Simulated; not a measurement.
Theory: DFT PBE, scalar-relativistic, plane waves, PAW. All cells share a 420 eV cutoff and Γ-centred k meshes spaced about 0.3 Å⁻¹ or finer (0.25 for metals, 2π included). No spin polarisation.

These are static total energies at zero pressure.

Two relaxed structures of Sn₂C₃:

1.

```yaml
crystal:
  lattice:
    - [3.39946, 1.96268, 5.96101]
    - [-3.39946, 1.96268, 5.96101]
    - [0.00000, -3.92536, 5.96101]
  atoms:
    - { symbol: Sn, position: [0.49053, 0.49053, 0.49053] }
    - { symbol: Sn, position: [0.54456, 0.02600, 0.54456] }
    - { symbol: Sn, position: [0.02600, 0.54456, 0.54456] }
    - { symbol: Sn, position: [0.54456, 0.54456, 0.02600] }
    - { symbol: C, position: [0.77785, 0.98506, 0.19148] }
    - { symbol: C, position: [0.98506, 0.19148, 0.77785] }
    - { symbol: C, position: [0.19148, 0.77785, 0.98506] }
    - { symbol: C, position: [0.19148, 0.98506, 0.77785] }
    - { symbol: C, position: [0.77785, 0.19148, 0.98506] }
    - { symbol: C, position: [0.98506, 0.77785, 0.19148] }
```

2.

```yaml
crystal:
  lattice:
    - [4.24006, 0.00000, 0.00000]
    - [-2.12003, 3.67200, 0.00000]
    - [0.00000, 0.00000, 14.40310]
  atoms:
    - { symbol: Sn, position: [0.00000, 0.00000, 0.69867] }
    - { symbol: Sn, position: [0.66667, 0.33333, 0.56819] }
    - { symbol: Sn, position: [0.00000, 0.00000, 0.30133] }
    - { symbol: Sn, position: [0.33333, 0.66667, 0.43181] }
    - { symbol: C, position: [0.66667, 0.00000, 0.00000] }
    - { symbol: C, position: [0.66667, 0.66667, 0.00000] }
    - { symbol: C, position: [0.00000, 0.66667, 0.00000] }
    - { symbol: C, position: [0.33333, 0.33333, 0.00000] }
    - { symbol: C, position: [0.00000, 0.33333, 0.00000] }
    - { symbol: C, position: [0.33333, 0.00000, 0.00000] }
```

Task: Which form is favoured at zero pressure, and by what margin per atom?

Result: Cell 2 is lower, by 0.57 eV/atom. Cell 1 has space group R3m (No. 160), 23.9 Å³/atom and a gap of 1.13 eV on its mesh; cell 2 has space group P-3m1 (No. 164), 22.4 Å³/atom and no gap. Counting C atoms around Sn (those within 1.25 times the shortest such distance or 1.15 times the sum of covalent radii; a plus sign parts nearer from farther groups; the shortest distance is added where it is long for a bond; a slash parts the counts of unlike sites), cell 1 has Sn 2/12 from 4.0 Å and cell 2 has Sn 6+6 from 4.6 Å/24 from 6.4 Å. Cell 1 holds C–C units of three or more atoms (shortest 1.40 Å); cell 2 holds C–C nets (shortest 1.41 Å). Even the lower one lies +0.15 eV/atom against the reference forms of the elements (uncorrected), so neither is stable at this level. In cell 1, Sn on a site of symmetry 3m is surrounded by 3 Sn at 2.94 Å; around Sn on a site of symmetry m lie 2 C at 2.21 Å and 1 Sn at 2.94 Å; C is surrounded by 2 C at 1.40–1.41 Å and 1 Sn at 2.21 Å. In cell 2, Sn on its first site is surrounded by 3 Sn at 3.09 Å; Sn on its second site has 6 Sn at 3.09–3.14 Å; around C lie 3 C at 1.41 Å. Both come from trial cells of a structure search.

No dispersion correction is applied, so the spacing and binding between layers, chains or molecules are poorly described (R3m, P-3m1), and this can change margins and order among such cells. Kohn–Sham gaps at this level usually fall short of measured ones. With atoms moved at random, cell 2 came back. Cell 1 had no clear such test and can be a saddle point.

Run times: of two of the runs behind this (PBE cell relaxation; inputs of 10 atoms), the shorter took 14 min of wall time and the longer 18 min, on one thread of Intel Xeon at 2.5 GHz (Skylake/Cascade Lake). Launch command: `dft run input.yaml --threads 1 --pin off --max-ram 2560MiB --backend cpu --events-out ev --progress --plain --runs-dir out`. The hosts were shared, and the program was a development build.
